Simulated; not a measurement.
## P started on an O site in monoclinic HfO2, 96 atoms, charge 0 (first site at 0.464, 0.419, 0.580 in fractions of the cell)

All numbers come from an electronic-structure code (PAW, plane waves, no spin–orbit coupling) at the single k point (¼, ¼, ¼) without its symmetry partners. The atoms were relaxed with PBEsol in a fixed cell; other functionals are single points on those atoms unless said otherwise. The valence top and gap of the host come from its small cell on a dense mesh, with the band extrema sought between the mesh points, lined up by the mean potential, PBEsol gap 3.97 eV, HSE06 gap 5.67 eV.

Cell: a = 10.192 Å, b = 10.353 Å, c = 10.541 Å, α = 90.00°, β = 99.61°, γ = 90.00°.

Nearest atoms after relaxation, from the placed atom (for vacancies from the middle of the vacant sites): Hf at 2.41 Å, Hf at 2.44 Å, O at 2.57 Å, O at 2.64 Å, O at 2.73 Å, Hf at 2.74 Å, Hf at 2.75 Å, O at 2.81 Å.

Chemical potentials μ are those of reference phases of the elements at zero temperature by the same functional (the usual solids, diamond for C, grey Sn, and the molecules H2, N2, O2, F2, Cl2, Br2 and S8).

```
functional  E(defect) − E(host) − Σ nμ + q·E_VBM (eV)  monopole (eV)  alignment (eV)  formation energy at E_F = VBM (eV)  moment (μB)             wall time, shared host
    PBEsol                                       8.14           0.00            0.00                                8.14          1.0  15 s on NVIDIA GB200 (relaxation)
```

(1) Estimate the formation energy and moment that HSE06 gives on these atoms.

HSE06 one-electron levels near the gap (the ten most localised at most), from the host's valence top:

| level (eV) | spin | filling | atoms sharing it | element of the atom with most weight |
| --- | --- | --- | --- | --- |
| -0.16 | up | 1.00 | 16.6 | O |
| -0.14 | down | 1.00 | 17.6 | O |
| -0.08 | up | 1.00 | 20.0 | O |
| -0.08 | down | 1.00 | 20.4 | O |
| 1.15 | up | 1.00 | 4.5 | P |
| 1.37 | down | 1.00 | 4.7 | P |
| 1.68 | up | 1.00 | 4.1 | P |
| 1.92 | down | 1.00 | 4.1 | P |
| 1.96 | up | 1.00 | 3.8 | P |
| 4.05 | down | 0.00 | 4.0 | P |

PBEsol tends to spread a hole over several anions where a hybrid would trap it on one, and single points on PBEsol atoms lack that distortion.

All elements are taken at their own reference at once; growth conditions shift these energies, within the limits that competing phases set.

One k point and a cell of this size can leave errors of several tenths of an eV in such numbers.

Results:

(1) 8.59 eV at E_F = VBM, moment 1.0 μB.
